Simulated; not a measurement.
An input:

```yaml
crystal:
  lattice:
    - [0.0, 3.3627422212, 3.3627422212]
    - [3.3627422212, 0.0, 3.3627422212]
    - [3.3627422212, 3.3627422212, 0.0]
  atoms:
    - { symbol: Sn, position: [0.5, 0.5, 0.5] }
    - { symbol: Sn, position: [0.75, 0.75, 0.75] }
hamiltonian:
  xc: lda
  pseudopotentials:
    kind: paw
    paw:
      Sn: "pseudopotentials/Sn.paw"
basis:
  ecutwfc: 420
  fft_grid_basis: typed
kpoints:
  mp_grid: { grid: [14, 14, 14], shift: [0, 0, 0] }
magnetization:
  spin_polarized: false
scf:
  occupations: { method: fermi_dirac, width: 0.1 }
output:
  stress: true
```

and its output:

```
Warning: the record states the generating functional pbe (its physics header spells it `PBE`), which answers neither for hamiltonian.xc's functional nor for the lda family's — results may be inconsistent (PPs are generated against a specific XC)
Engine: dft, x86_64-unknown-linux-gnu
Pseudopotentials: kind: paw
Pseudopotential: Sn, paw, valence charge 14, recommended cutoff 420 eV (normal) 
Functional definition: SPW92
  exchange = slater_x
  correlation = pw_c
Crystal: 2 atoms, lattice volume = 76.052 Å³
Basis set: ecut = 420 eV, 1459 PW (Γ)
Bands: 18, of which v1, the nominal top of the filled ones, is band 14 counted from 1 (13 counted from 0)
Symmetry: 48 space group operations
Space group: Fd-3m (ITA 227), of the structure as read, at distance tolerance 4.2e-5 Å
k-points: 104 of 2744
Non-local potential: Sn, projectors of the file, l = 0: 2, l = 1: 2, l = 2: 2, l = 3: 2
PAW form: soft (Blöchl's): semilocal exchange-correlation on the pseudo side does not see the compensation charge
PAW frozen core: Sn, regenerated for the run's functional, and the local potential with it (the file was generated under x = pbe(κ = 0.804, μ = 0.2195149727645171), c = pbe(β = 0.06672455060314922))
PAW one-centre angular grid: Sn, 590 points (default); XC on 64 Gauss nodes
Initial density: superposition of atomic densities (neutral atoms: chi_scale 0, normalization atom), corrected by the library's trained network
Initial wavefunctions: pseudopotential atomic-orbital guess
Functional: x = slater, c = lda
SCF iter   1: F=—  HF=-11758.927155 eV  |F-HF|=—  |Δ(HF+E_count)|=         —  Δρ=5.58e-3  dr2=1.18e-2  ethr=1.77e-3  ⟨swp⟩=5.9  Hψ=9832  notcnv=0
SCF iter   2: F=—  HF=-11758.921927 eV  |F-HF|=—  |Δ(HF+E_count)|=   5.23e-3  Δρ=2.64e-3  dr2=2.96e-3  ethr=4.21e-5  ⟨swp⟩=2.6  Hψ=4152  notcnv=0
SCF iter   3: F=—  HF=-11758.921358 eV  |F-HF|=—  |Δ(HF+E_count)|=   5.69e-4  Δρ=4.56e-4  dr2=2.88e-4  ethr=1.06e-5  ⟨swp⟩=2.0  Hψ=2912  notcnv=0
SCF iter   4: F=—  HF=-11758.921409 eV  |F-HF|=—  |Δ(HF+E_count)|=   5.12e-5  Δρ=1.75e-4  dr2=6.36e-5  ethr=1.03e-6  ⟨swp⟩=2.0  Hψ=2299  notcnv=0
SCF iter   5: F=—  HF=-11758.921419 eV  |F-HF|=—  |Δ(HF+E_count)|=   9.76e-6  Δρ=1.19e-4  dr2=6.28e-6  ethr=2.27e-7  ⟨swp⟩=2.0  Hψ=3330  notcnv=0
SCF iter   6: F=—  HF=-11758.921416 eV  |F-HF|=—  |Δ(HF+E_count)|=   2.55e-6  Δρ=2.95e-5  dr2=4.82e-7  ethr=2.24e-8  ⟨swp⟩=2.0  Hψ=3326  notcnv=0
SCF iter   7: F=-11758.921416 eV  HF=-11758.921416 eV  |F-HF|=4.16e-8  |Δ(HF+E_count)|=   2.47e-7  Δρ=8.05e-6  dr2=3.65e-8  ethr=3.57e-10  ⟨swp⟩=5.0  Hψ=7018  notcnv=0
SCF 1 converged in 7 iterations: F = -11758.921416 eV  dr2 = 3.65e-8
SCF converged after 7 iterations
Free energy (F): -11758.921416 eV
Harris-Foulkes:  -11758.921416 eV  (|F-HF|=4.16e-8)
Internal energy: -11758.913352 eV  (E = F + TS)
E sigma→0 (E₀):  -11758.917384 eV
Entropy (-TS):   -0.008064 eV (-4.032 meV/atom)
Fermi energy:    6.188114 eV
--- Per-component energies (eV) ---
  E_band       = -286.854669
  E_kinetic    = 374.379724
  E_local      = -2443.200804  (includes V_loc(G=0)·N_el)
  E_nonlocal   = -55.752286
  E_hartree    = 1372.817278
  E_xc         = -756.065917
  E_vxc        = -194.834532  (∫ρ·V_xc dr)
  E_paw        = -7991.386587  (= ΣΔE_a)
  E_vpaw       = -713.094033  (= ΣTr[D̂ρ^β])
  E_aug_tail   = -0.000001  (compensation charges beyond the density's cutoff)
  E_ewald      = -2260.554555
  E_core_change = 0.849796  (= ΣΔE_core)
  E_smearing   = -0.008064  (= −TS)
  E_closure    = -0.000000  (closes the sum)
  Σ components = -11758.921416   (vs F -11758.921416, Δ=0.00e0)
--- Stress (GPa, compression-positive) ---
       -3.875112      -0.000000       0.000000
       -0.000000      -3.875112       0.000000
       -0.000000       0.000000      -3.875112
  P = ⅓ Tr σ = -3.8751 GPa (-38.751 kbar)
```

Time and hardware: the run behind this (2 atoms in its input) needed 12 s of wall time on one thread (processor not recorded). The program was a development build.
